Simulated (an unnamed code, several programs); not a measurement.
An ordered 4-atom cell of BeSnSb2 on the zincblende lattice (R3m), relaxed with r2SCAN in the unnamed code (plane waves, PAW): space group R3m (No. 160), trigonal; conventional cell a = 4.290 Å, c = 21.324 Å, 28.33 Å³ an atom. Be is surrounded by 4 Sb at 2.51–2.53 Å; Sn is surrounded by 4 Sb at 2.80–2.82 Å; Sb is surrounded by 3 Be at 2.51 Å and 1 Sn at 2.80 Å; Sb is surrounded by 1 Be at 2.53 Å and 3 Sn at 2.82 Å. The cell was then scaled with its shape and fractional coordinates held, which makes it stiffer than a relaxed compression. (Calculated; spin-unpolarised; the phase may be known or hypothetical.)

```csv
V (Å³/atom),E (meV/atom)
26.629,18.99
27.479,4.48
28.329,0.00
30.029,15.29
```

Problem. Pass a cubic E = c₀ + c₁u + c₂u² + c₃u³, with u = V − 28.117 Å³, through these points.

Solution. c₀ = 0.26, c₁ = -2.511, c₂ = 6.183, c₃ = -0.3962 (meV and Å³).

Problem. Where is the minimum, and what bulk modulus follows?

Solution. dE/du = 0 at u = +0.207, so V₀ = 28.32 Å³. B = V₀ d²E/dV² = 28.32 × (2c₂ + 6c₃u) = 28.32 × 11.873 = 336 meV/Å³, and 1 meV/Å³ is 0.16022 GPa: 54 GPa. A third-order Birch-Murnaghan fit to all five points gives 28.33 Å³ and 53 GPa.

Problem. Predict the energy and the pressure at the withheld volume, 29.179 Å³.

Solution. With u = +1.062: E ≈ 4.09 meV and P = −dE/dV ≈ -1.49 GPa. The run gives 4.04 meV and, from its stress, -1.48 GPa.

Run times: 5 of the runs behind this (r2SCAN single point; inputs of 4 atoms) needed 15 to 18 s of wall time each (median 16 s), on 2 threads of Arm Neoverse V1. Launch command: `dft run input.yaml --threads 2 --pin off --max-ram 2764MiB --backend cpu --events-out ev --progress --plain --runs-dir out`. The hosts were shared with other jobs. The unnamed code was a development build.
